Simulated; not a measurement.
All numbers below come from DFT PBE, scalar-relativistic, plane waves, PAW. Settings: cutoff 420 eV, Γ-centred meshes spaced at most about 0.3 Å⁻¹, and about 0.25 Å⁻¹ or finer for metals (2π included), Gaussian smearing. No spin polarisation.

These are static total energies at zero pressure.

Two forms of Zr2Ti3C5 were relaxed alike.

1. Space group I4/mmm (No. 139), tetragonal, a = 3.196 Å, c = 22.395 Å. Zr is surrounded by 5 C at 2.26–2.28 Å, 1 C at 2.43 Å, 8 Zr at 3.20–3.31 Å and 4 Ti at 3.21 Å; Ti on a site of symmetry 4mm is surrounded by 1 C at 2.12 Å, 5 C at 2.26 Å, 8 Ti at 3.10–3.20 Å and 4 Zr at 3.21 Å; around Ti on a site of symmetry 4/mmm lie 2 C at 2.11 Å and 4 C at 2.26 Å; C on a site of symmetry 4mm has 1 Ti at 2.26 Å, 4 Zr at 2.26 Å and 1 Zr at 2.43 Å; around C on a second site of symmetry 4mm lie 1 Ti at 2.11 Å, 4 Ti at 2.26 Å and 1 Zr at 2.28 Å; 1 more site not described.

2. Space group R-3m (No. 166), trigonal, a = 3.184 Å, c = 38.760 Å. Around Zr lie 6 C at 2.31 Å, 9 Zr at 3.18–3.34 Å and 3 Ti at 3.20 Å; Ti on a site of symmetry 3m is surrounded by 6 C at 2.21 Å, 9 Ti at 3.06–3.18 Å and 3 Zr at 3.20 Å; around Ti on a site of symmetry -3m lie 6 C at 2.21 Å; C on a site of symmetry 3m is surrounded by 6 Ti at 2.21 Å; C on a second site of symmetry 3m is surrounded by 3 Ti at 2.21 Å and 3 Zr at 2.31 Å; 1 more site not described.

Task: Which is lower in energy, and by how much?

Result: Cell 2 is lower, by 14 meV/atom. Cell 1 has Zr and Ti ordered on rock salt sites, space group I4/mmm (No. 139), 11.4 Å³/atom and no gap on its mesh; cell 2 has Zr and Ti ordered on rock salt sites, space group R-3m (No. 166), 11.3 Å³/atom and no gap. Both come from invented guesses. Shaken at random and relaxed again, cell 1 came back. Shaken at random and relaxed again, cell 2 came back.

The k mesh leaves some 4 meV/atom of noise in the energy of each metallic cell.
